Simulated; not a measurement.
## Structure search for ZrTiSe₃

Level of theory: DFT PBE, scalar-relativistic, plane waves, PAW. Settings: cutoff 420 eV, Γ-centred meshes spaced at most about 0.3 Å⁻¹, and about 0.25 Å⁻¹ or finer for metals (2π included), Gaussian smearing. Spin is collinear in cells that carry moments; the others ran without spin or lost their moments.

Energies over the elements count from the elements' standard structures at the same level, with no fitted energy shifts.

Temperature and zero-point effects are left out. The comparison covers the computed candidates alone. The reference form of Se is held partly by dispersion forces, which this level lacks. The magnetic state reached may not be the lowest.

Invented guesses were relaxed alike, and ends that match in structure, energy and magnetic state were merged. ΔE counts from the first row. Coordination counts Se atoms around Ti and Zr (those within 1.25 times the shortest such distance or 1.15 times the sum of covalent radii, 1.27 where that leaves under three; the shortest distance is added where it exceeds 1.18 times the sum of covalent radii). The ends were matched against large subsets of the Crystallography Open Database and the Materials Project, so a missing match doesn't prove that a structure is unreported.

```csv
#,reached from,type and space group,atoms,Å³/atom,coordination,ΔE (meV/atom),gap on mesh (eV),moments,in databases
1,Rb3BrO type (Pm-3m),"cubic perovskite, Pm-3m (No. 221)",5,23.2,"Zr 12, Ti 6",0,0.00,"parallel, 1.2 μB",no match
2,CeAlO3 type (Pm-3m),"cubic perovskite, Pm-3m (No. 221)",5,23.0,"Zr 12, Ti 6",26,0.00,none,no match
3,TiCdO3 type (Pm-3m),"cubic perovskite, Pm-3m (No. 221)",5,27.7,"Zr 6, Ti 12 from 3.7 Å",77,0.00,"parallel, 2.0 μB",no match
4,random cell,P6/mmm (No. 191),5,30.1,"Zr 6, Ti 12 from 3.9 Å",780,0.00,"parallel, 1.5 μB",no match
```

The lowest: Space group Pm-3m (No. 221), cubic, a = 4.878 Å. Ti is surrounded by 6 Se at 2.44 Å; around Zr lie 12 Se at 3.45 Å; around Se lie 2 Ti at 2.44 Å, 4 Zr at 3.45 Å and 8 Se at 3.45 Å. Its energy over the elements is −0.37 eV/atom. Whether it is stable depends on the other phases of the system, which aren't compared here. An observed structure of this formula, if there is one, may be missing.

```cif
data_structure
_symmetry_space_group_name_H-M 'P 1'
_symmetry_Int_Tables_number 1
_cell_length_a 4.8781
_cell_length_b 4.8781
_cell_length_c 4.8781
_cell_angle_alpha 90.000
_cell_angle_beta 90.000
_cell_angle_gamma 90.000
_cell_volume 116.08
loop_
_atom_site_label
_atom_site_type_symbol
_atom_site_fract_x
_atom_site_fract_y
_atom_site_fract_z
_atom_site_occupancy
Ti1 Ti 0.50000 0.50000 0.50000 1
Zr1 Zr 0.00000 0.00000 0.00000 1
Se1 Se 0.50000 0.00000 0.50000 1
Se2 Se 0.50000 0.50000 0.00000 1
Se3 Se 0.00000 0.50000 0.50000 1
```

The second: Space group Pm-3m (No. 221), cubic, a = 4.860 Å. Around Zr lie 12 Se at 3.44 Å; Ti has 6 Se at 2.43 Å; Se is surrounded by 2 Ti at 2.43 Å, 4 Zr at 3.44 Å and 8 Se at 3.44 Å. Counting Se atoms around Ti and Zr, the first and the second both have Zr 12, Ti 6. The first is the arrangement of the second with parallel moments up to 1.2 μB. Cells relaxed within their symmetry can be saddle points. Some candidate types were left out of the draw beforehand, so a known form may be missing.
